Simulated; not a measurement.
# Two states of MnO

```
CELL_PARAMETERS angstrom
4.50163 2.25082 2.25082
2.25082 4.50163 2.25082
2.25082 2.25082 4.50163
ATOMIC_POSITIONS crystal
Mn 0.00000 0.00000 0.00000
Mn 0.50000 0.50000 0.50000
O 0.25000 0.25000 0.25000
O 0.75000 0.75000 0.75000
```

Level: PBE, with U_eff = 6.73 eV on Mn d (all-electron-ortho-atomic projectors); 420 eV; 7×7×7 Γ-centred mesh; fermi-dirac occupations (width 0.049 eV); the program, fixed geometry.

State A: Mn1 up, Mn2 down (collinear spin). State B: Mn1 up, Mn2 up (collinear spin).

Q: Which state is lower, and how do they differ?

A: State A is lower by 18.7 meV an atom at zero smearing.

| state | free energy (meV/atom) | largest moment in a small sphere (μB) | net moment (μB/cell) | gap on mesh (eV) | pressure (GPa) | largest force (eV/Å) |
| --- | --- | --- | --- | --- | --- | --- |
| A | 0.0 | 4.33 | 0.00 | 1.92 | 4.6 | 0.00 |
| B | 18.7 | 4.35 | 10.00 | 0.42 | 6.0 | 0.00 |

Origin: a known structure type with other elements, at an estimated volume, so it need not be a known compound. Caveats: an odd or shifted mesh can miss the band edges, so this level's true gap may be smaller.

Cost: of two timed runs behind this (inputs of 4 atoms), the shorter took 26 s of wall time and the longer 30 s, on one thread (processor not recorded). The program was a development build.
